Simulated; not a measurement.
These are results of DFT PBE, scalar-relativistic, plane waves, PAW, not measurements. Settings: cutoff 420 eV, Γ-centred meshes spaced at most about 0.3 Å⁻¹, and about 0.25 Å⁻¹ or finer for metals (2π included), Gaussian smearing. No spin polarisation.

Each guess is relaxed in cell and atoms at zero pressure, on a coarse mesh first where it starts far from rest and then on a converged one. The steps can't lower the symmetry of the start, but it can rise. Energies are static (0 K, no zero-point motion).

Two unrelaxed guesses for Ge2Sb2Se:

A.

Space group P-3m1 (No. 164). a = 4.417 Å, b = 4.417 Å, c = 7.958 Å, α = 90.00°, β = 90.00°, γ = 120.00°
```
atom  site  symmetry       x       y       z
  Ge    2c       3m. 0.0000  0.0000  0.2795
  Sb    2d       3m. 0.3333  0.6667  0.1966
  Se    1b      -3m. 0.0000  0.0000  0.5000
```

B.

Space group P-3m1 (No. 164). a = 4.022 Å, b = 4.022 Å, c = 9.819 Å, α = 90.00°, β = 90.00°, γ = 120.00°
| atom | site | symmetry | x | y | z |
| --- | --- | --- | --- | --- | --- |
| Ge | 2d | 3m. | 0.3333 | 0.6667 | 0.3453 |
| Sb | 2d | 3m. | 0.3333 | 0.6667 | 0.8444 |
| Se | 1b | -3m. | 0.0000 | 0.0000 | 0.5000 |

Question: Where do they end, and which end is lower?

Answer: B ends lower, by 74 meV/atom. A: P-3m1 at 26.9 Å³/atom → P-3m1 at 30.4 Å³/atom; B: P-3m1 at 27.5 Å³/atom → P-3m1 at 24.8 Å³/atom. Counting Ge or Sb atoms around Se (for each partner element, those within 1.25 times its shortest distance or 1.15 times the sum of covalent radii, where it is the nearest in units of that sum or under 1.3; the shortest distance is added where it exceeds 1.18 times the sum of covalent radii), the end of A has Se 2 and the end of B has Se 6 from 2.9 Å. End of A. Conventional cell: a = 4.274 Å, c = 9.605 Å. Around Ge lie 1 Se at 2.40 Å and 3 Sb at 2.77 Å; Sb has 3 Ge at 2.77 Å and 3 Sb at 3.38 Å; around Se lie 2 Ge at 2.40 Å. End of B. Conventional cell: a = 4.013 Å, c = 8.899 Å. Ge is surrounded by 3 Se at 2.86 Å and 3 Sb at 2.89 Å; Sb is surrounded by 3 Ge at 2.89 Å and 3 Sb at 3.13 Å; Se is surrounded by 6 Ge at 2.86 Å.

Ends held by symmetry can be saddle points. Even the lowest of the cells shown lies +0.10 eV/atom against the elements. These runs have no spin–orbit coupling, which can matter for Sb. Some structure types and database cells were kept out of the candidates from the start, so a known form may be missing.
